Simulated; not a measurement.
## Structure optimisation: yttrium, fcc

All numbers below come from an electronic-structure code, DFT, r2SCAN, plane waves (500 eV) with PAW, scalar-relativistic. (PAW data from PBE, frozen cores regenerated.)

k-point mesh 11×11×11, Fermi-Dirac smearing 0.1 eV, no spin polarisation. Cell and atoms relax.

Starting structure:

```yaml
crystal:
  lattice:
    - [0.0, 2.5461215815, 2.5461215815]
    - [2.5461215815, 0.0, 2.5461215815]
    - [2.5461215815, 2.5461215815, 0.0]
  atoms:
    - { symbol: "Y", position: [0.0, 0.0, 0.0] }
hamiltonian:
  xc: r2scan
  pseudopotentials:
    kind: paw
    paw:
      "Y": "pseudopotentials/Y.paw"
basis:
  ecutwfc: 500
  fft_grid_basis: typed
kpoints:
  mp_grid: { grid: [11, 11, 11], shift: [0, 0, 0] }
magnetization:
  spin_polarized: false
scf:
  occupations: { method: fermi_dirac, width: 0.1 }
relax:
  max_steps: 60
  f_tol: 0.01
  cell: {}
```

Question: The pressure at the start is 0.4 GPa. By how much does the volume change?

Answer: From 33.01 to 33.31 Å³ per atom, 0.9 %. The final cell has a = 5.108 Å.

Question: How much energy does the relaxation gain?

Answer: 0.4 meV per atom.

Run time: the r2SCAN relaxation behind this took 12 s on one thread of Intel Xeon Platinum 8259CL (Skylake/Cascade Lake). Launch command: `dft run input.yaml --threads 1 --pin off --max-ram 3584MiB --backend cpu --events-out ev --progress --plain --runs-dir out`. The host was shared, and the program was a development build.
